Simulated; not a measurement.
Recipe of this trial structure of Zr3N4: 3-, 4-connected net, the two elements on its two kinds of vertex (P6_3/m, No. 176). Its size is a rough estimate.

```cif
data_structure
_symmetry_space_group_name_H-M 'P 1'
_symmetry_Int_Tables_number 1
_cell_length_a 10.2445
_cell_length_b 10.2445
_cell_length_c 3.9237
_cell_angle_alpha 90.000
_cell_angle_beta 90.000
_cell_angle_gamma 120.000
_cell_volume 356.62
loop_
_atom_site_label
_atom_site_type_symbol
_atom_site_fract_x
_atom_site_fract_y
_atom_site_fract_z
_atom_site_occupancy
Zr1 Zr 0.82915 0.23548 0.75000 1
Zr2 Zr 0.59366 0.82915 0.25000 1
Zr3 Zr 0.23548 0.40634 0.25000 1
Zr4 Zr 0.76452 0.59366 0.75000 1
Zr5 Zr 0.40634 0.17085 0.75000 1
Zr6 Zr 0.17085 0.76452 0.25000 1
N1 N 0.66667 0.33333 0.75000 1
N2 N 0.33333 0.66667 0.25000 1
N3 N 0.66963 0.97272 0.75000 1
N4 N 0.69691 0.66963 0.25000 1
N5 N 0.97272 0.30309 0.25000 1
N6 N 0.02728 0.69691 0.75000 1
N7 N 0.33037 0.02728 0.25000 1
N8 N 0.30309 0.33037 0.75000 1
```

Computed with DFT PBE, scalar-relativistic, plane waves, PAW. Cutoff 420 eV, Gaussian smearing, Γ-centred meshes. Cell and atoms relax first on a coarse mesh and then on a converged one. In between, the cell is made exact in the group found at 0.06 Å. The steps can't lower the symmetry of their start. No spin polarisation.

A guess keeps its type if space group and coordination stay and the shape of the cell changes little (axis ratios within about 15 %, angles within 6°); the volume may change.

**Question.** Does this structure survive the relaxation?

**Answer.** It keeps its type. The symmetry stays P6_3/m (No. 176). The volume per atom shrinks by 32.1 %, from 25.5 to 17.3 Å³. The shortest distance goes from 2.33 Å (Zr–N) to 2.04 Å (Zr–N). The ratio c/a of the conventional cell changes by a factor of 1.07. Counting neighbours within 15 % of an atom's shortest distance, the start has N 3, Zr 4 and the end N 3, Zr 4.

The zero of energy is the elements' standard structures at the same level (N₂ as a molecule); no fitted shifts are applied.

**Question.** At what energy does it end?

**Answer.** −1.414 eV/atom. A negative formation energy is needed for stability but isn't enough: competing phases decide.

The last run used a 6×6×8 mesh (in the run's order of axes) for its 14-atom cell and Gaussian smearing of 0.02 eV. A structure relaxed within its symmetry needn't be a true minimum.

Wall time of the runs with 14 atoms in the input, where recorded: PBE single point, 17 s; PBE cell relaxation (3 runs), 52 s to 2.8 min each. They ran on one thread of Arm Neoverse V1. Launch command: `dft run input.yaml --threads 1 --pin off --max-ram 2560MiB --backend cpu --events-out ev --progress --plain --runs-dir out`. Each time covers all that its run computed. The hosts were shared, so the times are rough. The program was a development build.
